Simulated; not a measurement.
**Is this ZrTi5N6 structure a true minimum?**

It was reached by relaxing an invented guess, and it needn't be the stable form of this composition.

All numbers below come from an electronic-structure code, DFT PBE, scalar-relativistic, plane waves, PAW. Cutoff 420 eV; k points 12×12×4 on the computed 12-atom cell (Γ-centred); Gaussian smearing, width 0.10 eV; no spin polarisation.

The cell below (12 atoms, space group P4/mmm (No. 123)) is relaxed within its symmetry.

```yaml
crystal:
  lattice:
    - [3.05976, 0.00000, 0.00000]
    - [0.00000, 3.05976, 0.00000]
    - [0.00000, 0.00000, 12.93722]
  atoms:
    - { symbol: Zr, position: [0.50000, 0.50000, 0.50000] }
    - { symbol: Ti, position: [0.00000, 0.00000, 0.67798] }
    - { symbol: Ti, position: [0.00000, 0.00000, 0.32202] }
    - { symbol: Ti, position: [0.50000, 0.50000, 0.16366] }
    - { symbol: Ti, position: [0.00000, 0.00000, 0.00000] }
    - { symbol: Ti, position: [0.50000, 0.50000, 0.83634] }
    - { symbol: N, position: [0.00000, 0.00000, 0.83777] }
    - { symbol: N, position: [0.50000, 0.50000, 0.67393] }
    - { symbol: N, position: [0.00000, 0.00000, 0.50000] }
    - { symbol: N, position: [0.50000, 0.50000, 0.32607] }
    - { symbol: N, position: [0.00000, 0.00000, 0.16223] }
    - { symbol: N, position: [0.50000, 0.50000, 0.00000] }
```

For the test it was strained at random (σ = 1.5 % a component), the atoms were moved at random (σ = 0.10 Å), and all was relaxed again on a coarse 8×8×2 mesh (in the run’s order of axes) with 0.20 eV smearing, with no symmetry imposed.

Task: Does it come back?

Result: It returns, within 1 meV/atom of the unmoved cell on that mesh and with the same symmetry when read at 0.1 Å. No instability shows in this cell; modes of other wave vectors, which need another repeat, aren't tested.

Wall times with 12 atoms in the input, where recorded: PBE single point, 3.7 s; PBE cell relaxation (2 runs), 24 s to 2.3 min each. They ran on 4 threads of Arm Neoverse V1. Launch command: `dft run input.yaml --threads 4 --pin off --max-ram 8192MiB --backend cpu --events-out ev --progress --plain --runs-dir out`. Each time covers all that its run computed. The hosts were shared, so the times are rough. The program was a development build.
